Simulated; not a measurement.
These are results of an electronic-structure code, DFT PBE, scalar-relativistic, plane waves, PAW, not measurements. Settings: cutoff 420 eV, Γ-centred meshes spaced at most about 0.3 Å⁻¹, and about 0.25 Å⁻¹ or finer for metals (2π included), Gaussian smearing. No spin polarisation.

Each guess is relaxed in cell and atoms at zero pressure, on a coarse mesh first where it starts far from rest and then on a converged one. The steps can't lower the symmetry of the start, but it can rise. Energies are static (0 K, no zero-point motion).

Two unrelaxed guesses for Sc₃SiF:

Guess 1.

```cif
data_structure
_symmetry_space_group_name_H-M 'P4mm'
_symmetry_Int_Tables_number 99
_cell_length_a 4.2773
_cell_length_b 4.2773
_cell_length_c 4.5758
_cell_angle_alpha 90.000
_cell_angle_beta 90.000
_cell_angle_gamma 90.000
_cell_volume 83.71
loop_
_atom_site_label
_atom_site_type_symbol
_atom_site_symmetry_multiplicity
_atom_site_Wyckoff_symbol
_atom_site_fract_x
_atom_site_fract_y
_atom_site_fract_z
_atom_site_occupancy
Sc1 Sc 2 c 0.50000 0.00000 0.67259 1
Sc2 Sc 1 b 0.50000 0.50000 0.25725 1
Si1 Si 1 b 0.50000 0.50000 0.78709 1
F1 F 1 a 0.00000 0.00000 0.05727 1
```

Guess 2.

```cif
data_structure
_symmetry_space_group_name_H-M 'P6_3/mmc'
_symmetry_Int_Tables_number 194
_cell_length_a 5.9329
_cell_length_b 5.9329
_cell_length_c 5.0911
_cell_angle_alpha 90.000
_cell_angle_beta 90.000
_cell_angle_gamma 120.000
_cell_volume 155.19
loop_
_atom_site_label
_atom_site_type_symbol
_atom_site_symmetry_multiplicity
_atom_site_Wyckoff_symbol
_atom_site_fract_x
_atom_site_fract_y
_atom_site_fract_z
_atom_site_occupancy
Sc1 Sc 6 h 0.83817 0.67633 0.25000 1
Si1 Si 2 c 0.33333 0.66667 0.25000 1
F1 F 2 a 0.00000 0.00000 0.50000 1
```

Task: Do they relax into the same structure? If not, which is lower?

Result: No. Guess 2 ends lower, by 0.50 eV/atom. Guess 1: P4mm at 16.7 Å³/atom → P4mm at 26.0 Å³/atom; Guess 2: P6_3/mmc at 15.5 Å³/atom → P6_3/mmc at 16.6 Å³/atom. Counting Sc or Si atoms around F (for each partner element, those within 1.25 times its shortest distance or 1.15 times the sum of covalent radii, where it is the nearest in units of that sum or under 1.3), the end of guess 1 has F 4 and the end of guess 2 has F 6. End of guess 1. Conventional cell: a = 5.019 Å, c = 5.164 Å. Around Sc on a site of symmetry 2mm lie 2 F at 2.51 Å and 2 Si at 2.51 Å; Si is surrounded by 6 Sc at 2.51–2.58 Å; F is surrounded by 4 Sc at 2.51 Å; 1 more site not described. End of guess 2. Conventional cell: a = 6.285 Å, c = 4.853 Å. Sc has 2 F at 2.31 Å, 2 Sc at 2.87 Å, 2 Si at 2.94 Å, 4 Sc at 3.12 Å and 2 Si at 3.15 Å; Si has 6 Sc at 2.94 Å and 6 Sc at 3.15 Å; F has 6 Sc at 2.31 Å and 2 F at 2.43 Å.

Ends held by symmetry can be saddle points.
